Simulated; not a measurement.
## Every step of a relaxation of CdAu

DFT, PBE, all-electron LAPW, non-relativistic; a Γ-centred 12×12×12 k mesh, Fermi–Dirac smearing of 0.05 eV, no spin polarisation. The run relaxes cell and atoms at a target pressure of 0 GPa.

Command: `dft run input.yaml --threads 1 --pin off --max-ram 2048MiB --backend cpu --events-out ev --progress --plain --runs-dir out` It took 2.1 min on 1 thread of Arm Neoverse V1, on a shared host, peak memory 0.54 GiB.

```yaml
crystal:
  lattice:
    - [3.3886227716, 0.0, 0.0]
    - [0.0, 3.3886227716, 0.0]
    - [0.0, 0.0, 3.3886227716]
  atoms:
    - { symbol: Cd, position: [0.5, 0.5, 0.5] }
    - { symbol: Au, position: [0.0, 0.0, 0.0] }
kpoints:
  mp_grid: { grid: [12, 12, 12] }
scf:
  occupations: { method: fermi_dirac, width: 0.05 }
hamiltonian:
  xc: pbe
  pseudopotentials:
    kind: all_electron
    lapw: { basis_error: 0.0005 }
    relativity: none
output:
  forces: true
  stress: true
  eigenvalues: true
relax:
  f_tol: 0.005
  max_steps: 20
  cell: {}
```

Each step lists its free energy a cell above the last geometry, the pressure, the cell vectors (Å), and Cartesian positions (Å) with forces (eV/Å).

The first step:

```
step 1  dF = 153.61 meV  P = 11.08 GPa
  cell 3.3886 0.0000 0.0000  0.0000 3.3886 0.0000  0.0000 0.0000 3.3886
  Cd 1.6943 1.6943 1.6943   0.0000 0.0000 0.0000
  Au 0.0000 0.0000 0.0000   0.0000 0.0000 0.0000
```

Q: Where does the relaxation end, and by which steps?

A: After 4 geometries, with conventional a, b, c = 3.530, 3.530, 3.530 Å, at 21.992 Å³/atom (+13.04 % against the start) in space group Pm-3m, with a shortest distance of 3.057 Å. The further steps:
```
step 2  dF = 3.40 meV  P = -1.20 GPa
  cell 3.5538 0.0000 0.0000  0.0000 3.5538 0.0000  0.0000 0.0000 3.5538
  Cd 1.7769 1.7769 1.7769   0.0000 0.0000 0.0000
  Au 0.0000 0.0000 0.0000   0.0000 0.0000 0.0000
step 3  dF = 0.22 meV  P = -0.32 GPa
  cell 3.5362 0.0000 0.0000  0.0000 3.5362 0.0000  0.0000 0.0000 3.5362
  Cd 1.7681 1.7681 1.7681   0.0000 0.0000 0.0000
  Au 0.0000 0.0000 0.0000   0.0000 0.0000 0.0000
step 4  dF = 0.00 meV  P = 0.02 GPa
  cell 3.5299 0.0000 0.0000  0.0000 3.5299 0.0000  0.0000 0.0000 3.5299
  Cd 1.7650 1.7650 1.7650   0.0000 0.0000 0.0000
  Au 0.0000 0.0000 0.0000   0.0000 0.0000 0.0000
step 5  dF = 0.00 meV  P = 0.02 GPa  (same geometry on a basis chosen anew; earlier energies don't compare to the last digit)
  cell 3.5299 0.0000 0.0000  0.0000 3.5299 0.0000  0.0000 0.0000 3.5299
  Cd 1.7650 1.7650 1.7650   0.0000 0.0000 0.0000
  Au 0.0000 0.0000 0.0000   0.0000 0.0000 0.0000
```
